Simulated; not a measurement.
Reaction (formal exchange of groups at a Y–F bond): `[NH2][Y]([NH2])[F]` + `CC(=O)O` → `[NH2][Y]([NH2])[OH]` + `CC(=O)F`

Program: an electronic-structure code. Geometries: PBE0-D4/def2-TZVP. ΔE: electronic, gas phase. CCSD(T)/CBS is the MP2 limit (def2-TZVPP, def2-QZVPP) plus CCSD(T) − MP2 in def2-TZVPP, frozen cores. DFT in def2-TZVPP. B3LYP here is the variant with VWN-RPA as its local correlation; programs differ in this. Elements past krypton have def2 core potentials. For Y outer-core shells are correlated without core-valence functions, which leaves a few kJ/mol of doubt a bond. One conformer a species, not always the lowest.

`[NH2][Y]([NH2])[F]`:

Cartesian coordinates in Å:
```
N 1.386 0.832 0.954
Y -0.591 0.321 0.295
N -0.793 -1.152 -1.252
F -2.210 1.196 1.109
H 1.643 1.500 1.671
H 2.257 0.447 0.607
H -1.651 -1.498 -1.665
H -0.041 -1.645 -1.719
```

`CC(=O)O`:

```xyz
8

C    -0.481    0.823    0.118
C     0.501   -0.299    0.001
O     1.686   -0.220    0.176
O    -0.104   -1.454   -0.336
H    -1.004    0.956   -0.830
H    -1.232    0.578    0.872
H     0.040    1.737    0.391
H     0.594   -2.122   -0.391
```

`[NH2][Y]([NH2])[OH]`:

```xyz
9

N     1.829   -0.211   -0.798
Y    -0.213    0.143   -0.204
N    -0.809   -0.480    1.772
O    -1.530    1.035   -1.461
H     2.263    0.020   -1.684
H     2.554   -0.647   -0.239
H    -0.223   -0.929    2.466
H    -1.723   -0.385    2.200
H    -2.147    1.454   -2.053
```

`CC(=O)F`:

Z-matrix (Å, degrees):
```
C
C 1 1.488
H 1 1.087 2 110.0
H 1 1.092 2 109.5 3 121.6
H 1 1.092 2 109.2 3 -121.1
O 2 1.179 1 129.3 3 2.0
F 2 1.351 1 110.5 3 -178.2
```

```json
{"level": "LDA (SPW92)", "ΔE (kJ/mol)": "86.7"}
{"level": "PBE-D4", "ΔE (kJ/mol)": "87.0"}
{"level": "revPBE-D4", "ΔE (kJ/mol)": "89.6"}
{"level": "PBE0-D4", "ΔE (kJ/mol)": "87.4"}
{"level": "PBE-QIDH", "ΔE (kJ/mol)": "84.7"}
{"level": "B3LYP", "ΔE (kJ/mol)": "83.9"}
{"level": "r2SCAN0", "ΔE (kJ/mol)": "86.0"}
{"level": "HF/def2-TZVPP", "ΔE (kJ/mol)": "83.4"}
```

(1) What does CCSD(T)/CBS give? (An estimate is asked.)

(2) What do rigid-rotor, harmonic-oscillator terms from PBE0-D4/def2-TZVP frequencies (298.15 K, 1 bar) make of the CCSD(T)/CBS value? (An estimate is asked.)

Largest T1 diagnostic among the species: 0.015.

Results:

(1) Computed: +81.9 kJ/mol. The listed levels differ from it by 4.8, 5.1, 7.7, 5.5, 2.8, 2.0, 4.1, 1.5 kJ/mol.

(2) The program gave: ΔZPE = -6.6 kJ/mol, ΔH = +77.1 kJ/mol, ΔS = 8 J/(mol·K), ΔG = +74.7 kJ/mol.

Leaving LDA and LC-ωPBE aside and taking each functional with its dispersion term where it has one, the values, not all of them listed here, spread over 7.7 kJ/mol, from B2PLYP to revPBE-D4. At CCSD(T), def2-SVP lies +5.6 kJ/mol from the extrapolated value and def2-TZVPP −4.3 kJ/mol.

CCSD(T)/CBS has its own doubt, a few kJ/mol and more with outer-core shells, so smaller differences from it don't rank the levels.

Wall times of runs on species here (7 to 9 atoms): revPBE-D4/def2-TZVPP single point (4 runs), 0.85 to 1.6 s each on 2 to 4 threads; PBE0-D4/def2-TZVPP single point (4 runs), 1.1 to 2.1 s each on 2 to 4 threads; LC-wPBE/def2-TZVPP single point (3 runs), 1.1 to 2 s each on 4 threads; MP2/def2-QZVPP single point (4 runs), 8.5 to 11 s each on 2 to 4 threads; PBE0-D4/def2-TZVP relaxation (4 runs), 11 to 22 s each on 2 to 4 threads; PBE0-D4/def2-TZVP vibrational analysis (4 runs), 36 to 76 s each on 2 to 4 threads. They ran on Arm Neoverse V1 or Intel Xeon Platinum 8259CL (where recorded). Some hosts were shared with other jobs. The program was a development build.
